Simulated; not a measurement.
**What a trial cell of CsRb₂ relaxes into**

All numbers below come from DFT PBE, scalar-relativistic, plane waves, PAW. Cutoff 420 eV, Γ-centred k mesh, Gaussian smearing, no spin polarisation in the final step.

CsRb₂ was placed on the cubic Laves (C15) structure type (Fd-3m, No. 227), with Cs in place of Mg, Rb in place of Cu, at a guessed volume.

```
CELL_PARAMETERS angstrom
0.00000 5.04823 5.04823
5.04823 0.00000 5.04823
5.04823 5.04823 0.00000
ATOMIC_POSITIONS crystal
Cs 0.00000 0.00000 0.00000
Cs 0.25000 0.25000 0.25000
Rb 0.62500 0.62500 0.62500
Rb 0.12500 0.62500 0.62500
Rb 0.62500 0.62500 0.12500
Rb 0.62500 0.12500 0.62500
```

Cell and atoms relax at zero pressure; the relaxation can't lower the symmetry of the start. After a coarse first stage the cell is made exact in the group found at 0.06 Å.

Formation energies are uncorrected and refer to the elements' standard structures at the same level.

Q: Which crystal results?

A: It keeps Fd-3m (No. 227). The result has the cubic Laves (C15) structure. Conventional cell: a = 13.482 Å. Cs has 12 Rb at 5.59 Å and 4 Cs at 5.84 Å; Rb has 6 Rb at 4.77 Å and 6 Cs at 5.59 Å.

```
Cs Rb
1.0
     0.00000    6.74077    6.74077
     6.74077    0.00000    6.74077
     6.74077    6.74077    0.00000
Cs Rb
2 4
Direct
  0.00000 0.00000 0.00000
  0.25000 0.25000 0.25000
  0.62500 0.62500 0.62500
  0.12500 0.62500 0.62500
  0.62500 0.62500 0.12500
  0.62500 0.12500 0.62500
```

Q: What are its volume, energy, density and gap?

A: The volume per atom is 102.10 Å³. The density is 1.65 g/cm³ and the energy over the elements is 0.00 eV/atom. The gap on the 6×6×6 mesh is 0 eV (a metal).

The final run used a 6×6×6 mesh on its 6-atom cell and 0.10 eV smearing. The k mesh leaves about 4 meV/atom of noise in metals. A later test with randomly moved atoms came back to it. The steps took roughly 110 core-seconds in all.

Cost: 6 runs of about 4.8 core-minutes in all, on Intel Xeon 6975P-C (Granite Rapids) (shared hosts).